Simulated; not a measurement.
**Charge transition levels of N started on a Si site next to Si started in the widest void in β-Si3N4 (first site at 0.232, 0.406, 0.417 in fractions of the cell)**

Supercell of 43 atoms (a = 7.625 Å, b = 7.625 Å, c = 8.731 Å, α = 90.00°, β = 90.00°, γ = 120.00°), the single k point (¼, ¼, ¼) without its symmetry partners, the program with PAW and plane waves, without spin–orbit coupling. Each charge state was relaxed with PBEsol; other functionals are single points on PBEsol atoms; where several starts ran, each row takes the lowest. The valence top and gap of the host come from its small cell on a dense mesh, with the band extrema sought between the mesh points, lined up by the mean potential. Energies hold the monopole and alignment terms (assumed dielectric constant 8) and put the Fermi level at the host's valence top.

PBEsol (host gap 4.19 eV):

| charge | energy less that of q = +1 (eV) | moment (μB) | nearest atoms to the placed atom or the middle of the vacant sites (Å) |
| --- | --- | --- | --- |
| +1 | 0.000 | 0 (no spin) | N 1.23, Si 1.67, Si 2.35, N 2.40 |
| 0 | 3.189 | 1.0 | N 1.16, Si 2.09, N 2.40, N 2.40 |

Where do the PBEsol transition levels lie? A level (q/q′) is [E(q′) − E(q)]/(q − q′).

Among the charges computed, from the valence top: (+1/0) at 3.19 eV.

With a host gap of 5.76 eV, estimate where HSE06 puts the levels of the charges +1, 0.

Among the charges computed, from the valence top: (+1/0) at 4.14 eV.

HSE06 (host gap 5.76 eV):

| charge | energy less that of q = +1 (eV) | moment (μB) | nearest atoms to the placed atom or the middle of the vacant sites (Å) |
| --- | --- | --- | --- |
| +1 | 0.000 | 0 (no spin) | N 1.23, Si 1.67, Si 2.35, N 2.40 |
| 0 | 4.145 | 1.0 | N 1.16, Si 2.09, N 2.40, N 2.40 |

By HSE06 the formation energies against the elements at the valence top are 4.07 eV (q = +1), 8.22 eV (q = 0). Which of these states is stable with the Fermi level 4.32 eV above the valence top?

E(q) + q·E_F gives 8.39 eV (q = +1), 8.22 eV (q = 0), so q = 0 (charges beyond the list could lie lower).

Each state relaxed from few starts and may have missed a lower structure; the structure can change with the charge, also beyond the atoms listed.

The (+1/0) level is a deep donor level in the upper part of the gap with both functionals, at 3.19 eV in PBEsol and 4.14 eV in HSE06. The upward shift probably reflects, in large part, a lower valence top under exact exchange.

The short N–N contact shows that the placed nitrogen has bonded to another nitrogen rather than acting as a simple substitute for silicon. On electron capture this contact shrinks from 1.23 to 1.16 Å, while the nearest Si moves from 1.67 Å to a weakly bound 2.09 Å. Simply filling an N–N π* orbital would lengthen the dimer, so the change suggests that Si–N bonding is given up in favour of stronger N–N multiple bonding, with the unpaired electron perhaps left largely on silicon. The level therefore belongs to a bond rearrangement, not to a rigid orbital changing occupation.

Since the added Si offsets the one replaced, the defect has the net composition of a nitrogen interstitial, but the distances alone do not establish that it has relaxed into one.

Wall-clock times, where recorded: PBEsol single point (4 runs, 2 to 42 atoms), 2.1 to 6.9 s each on 7 to 8 threads, plus one NVIDIA GB300 GPU for one of the runs; PBEsol relaxation (2 runs, 43 atoms), 23 to 48 s each on 4 to 7 threads, plus one NVIDIA H100 GPU for one of the runs; HSE06 single point (5 runs, 2 to 43 atoms), 12 to 48 s each on 2 to 7 threads, plus one NVIDIA H100 GPU for one of the runs. They ran on 2 to 8 threads of AMD EPYC 7R13 or Arm Neoverse V2 (where recorded), plus one NVIDIA GB300 or H100 GPU for 3 of the runs. Each time covers all that its run computed. Some machines were shared, and the program was a development build.
